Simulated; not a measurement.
From the elastic tensor of YAs to moduli and sound speeds

Computed with DFT PBE0, scalar-relativistic, plane waves, PAW. Plane waves to 420 eV; Γ-centred k mesh 6×6×6; fixed occupations. No spin polarisation.

Symmetry: F-43m, No. 216, cubic system. Conventional cell: a = 6.462 Å, b = 6.462 Å, c = 6.462 Å, α = 90.00°, β = 90.00°, γ = 90.00°. Around Y (site symmetry -43m) lie 4 As at 2.80 Å. As (site symmetry -43m) is surrounded by 4 Y at 2.80 Å.

The cell is the ideal cubic zincblende prototype; whether it is the stable structure of this composition wasn't checked.

Relaxed-ion constants (GPa, on the Cartesian axes of the calculation):
C11 = 57.6, C12 = 49.1, C13 = 49.1, C22 = 57.6, C23 = 49.1, C33 = 57.6, C44 = 13.3, C55 = 13.3, C66 = 13.3 GPa; the others vanish.

Density 4.032 g/cm³; 2 atoms in 67.47 Å³.

The values that follow are for a polycrystal of randomly turned grains, by Hill's mean where one number stands. In a crystal this anisotropic the Voigt and Reuss bounds lie far apart, so Hill's mean and the sound speeds and Debye temperature from it are rough.

- Bulk modulus, Voigt / Reuss / Hill: 52.0 / 52.0 / 52.0 GPa
- Shear modulus, Voigt / Reuss / Hill: 9.7 / 7.2 / 8.4 GPa
- Young's modulus: 24 GPa
- Poisson ratio: 0.423
- Pugh ratio B/G: 6.17
- Universal anisotropy index: 1.73
- Longitudinal and transverse sound speeds: 3960 and 1446 m/s
- Debye temperature from the mean sound speed: 151 K

Cost: 1 run of about 2.4 core-hours, on Arm Neoverse N1 (shared hosts).